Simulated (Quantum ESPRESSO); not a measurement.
Crystal: HfBeTe.

```
Hf Be Te
1.0
     3.99109    0.00000    0.00000
    -1.99555    3.45639    0.00000
     0.00000    0.00000    4.18587
Hf Be Te
1 1 1
Direct
  0.66667 0.33333 0.00000
  0.00000 0.00000 0.50000
  0.33333 0.66667 0.50000
```

The cell was built by a generator and needn't be a form met in nature.

- Program: Quantum ESPRESSO 7.5
- Task: relaxation of cell and atoms
- Functional: PBE
- Potentials or basis: GBRV 1.5 PBEsol
- Cutoff: 612 eV
- Density cutoff: 4898 eV
- k mesh: 7 × 7 × 6
- Occupations: fermi-dirac, width 0.2 eV
- Spin: no spin polarisation

At the start: pressure -0.4 GPa; volume 19.25 Å³/atom.

Q: Where does the relaxation end?

A: Over 10 steps the energy falls by 153.3 meV/atom and the volume is 18.84 Å³/atom (-2.1 %); space group P-6m2 (No. 187, to 0.05 Å).

The path:
```
step  energy change (eV)  largest force (eV/Å)  pressure (GPa)  volume (Å³)
   1              0.0000                0.0000           -0.35        57.74
   2             -0.0218                0.0000           -0.46        57.71
   3             -0.2695                0.0000           -0.93        57.12
   4             -0.4162                0.0000           -0.10        56.45
   5             -0.4556                0.0000            1.11        55.89
   6             -0.4580                0.0000            0.67        56.10
   7             -0.4586                0.0000            0.65        56.12
   8             -0.4591                0.0000            0.49        56.23
   9             -0.4596                0.0000            0.22        56.41
  10             -0.4598                0.0000            0.02        56.53
```

Final structure:
```
CELL_PARAMETERS angstrom
4.34274 0.00000 0.00000
-2.17137 3.76093 0.00000
0.00000 0.00000 3.46123
ATOMIC_POSITIONS crystal
Hf 0.66667 0.33333 0.00000
Be 0.00000 0.00000 0.50000
Te 0.33333 0.66667 0.50000
```

Caveat: the potentials were made for another functional, which shifts forces and pressure.

Time and hardware: the PBE cell relaxation behind this (3 atoms in its input) took 6 min on one thread of Intel Xeon 6975P-C (Granite Rapids). The host was shared with other jobs, which can slow a run.
